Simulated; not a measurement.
Level of theory: DFT PBE, scalar-relativistic, plane waves, PAW. Cutoff 420 eV, Γ-centred meshes of about 0.25 Å⁻¹ or finer for metals and 0.3 Å⁻¹ for insulators (2π included), Gaussian smearing. No spin polarisation.

Temperature and zero-point effects are left out.

Compare these two cells of Ge4BC3, each relaxed at this level.

1.

```
CELL_PARAMETERS angstrom
4.67394 0.00000 0.00000
0.00000 4.67394 0.00000
0.00000 0.00000 4.67394
ATOMIC_POSITIONS crystal
Ge 0.74840 0.74840 0.25160
Ge 0.74840 0.25160 0.74840
Ge 0.25160 0.74840 0.74840
Ge 0.25160 0.25160 0.25160
B 0.00000 0.00000 0.00000
C 0.50000 0.50000 0.00000
C 0.50000 0.00000 0.50000
C 0.00000 0.50000 0.50000
```

2.

```
CELL_PARAMETERS angstrom
6.55105 0.00000 0.00000
0.00000 5.70859 0.00000
0.00000 0.00000 5.45577
ATOMIC_POSITIONS crystal
Ge 0.75280 0.33594 0.36993
Ge 0.24720 0.33594 0.36993
Ge 0.50000 0.16347 0.87838
Ge 0.00000 0.17376 0.87141
Ge 0.00000 0.83653 0.37838
Ge 0.50000 0.82624 0.37141
Ge 0.25280 0.66406 0.86993
Ge 0.74720 0.66406 0.86993
B 0.50000 0.16389 0.50328
B 0.00000 0.83612 0.00328
C 0.50000 0.82867 0.00276
C 0.75047 0.33653 0.00215
C 0.24953 0.33653 0.00215
C 0.00000 0.17133 0.50276
C 0.74953 0.66347 0.50215
C 0.25047 0.66347 0.50215
```

Question: Which is lower in energy, and by how much?

Answer: They are level within the accuracy (5 meV/atom apart, with cell 2 the lower in these runs). Cell 1 has space group P-43m (No. 215), 12.8 Å³/atom and no gap on its mesh; cell 2 has space group Pmn2_1 (No. 31), 12.8 Å³/atom and no gap. Even the lower one lies +0.51 eV/atom against the reference forms of the elements (uncorrected), so neither is stable at this level. In cell 1, around Ge lie 3 C at 2.02 Å and 1 B at 2.04 Å; B is surrounded by 4 Ge at 2.04 Å; around C lie 4 Ge at 2.02 Å. In cell 2, Ge on a site of symmetry 1 is surrounded by 3 C at 2.00–2.01 Å and 1 B at 2.06 Å; B has 4 Ge at 2.05–2.06 Å; around C on a site of symmetry m lie 4 Ge at 2.01–2.03 Å; 3 more sites not described. Both come from trial cells of a structure search, whose lowest cell (P6/mmm, 14.3 Å³/atom) lies 101 meV/atom below the lower of the two.

The k mesh leaves some 4 meV/atom of noise in the energy of each metallic cell. In P-43m an odd number of electrons in the primitive cell allows no gap without spin; a larger cell or a magnetic state could open one. Cells relaxed within their symmetry can be saddle points. Some candidate types were left out of the draw beforehand, so a known form may be missing.

Timing: 3 of the runs behind this (PBE cell relaxation; inputs of 8 to 16 atoms) took 62 s to 13 min of wall time each, on one thread of AMD EPYC 7R43 (Zen 3). Launch command: `dft run input.yaml --threads 1 --pin off --max-ram 2560MiB --backend cpu --events-out ev --progress --plain --runs-dir out`. The hosts were shared, and the program was a development build.
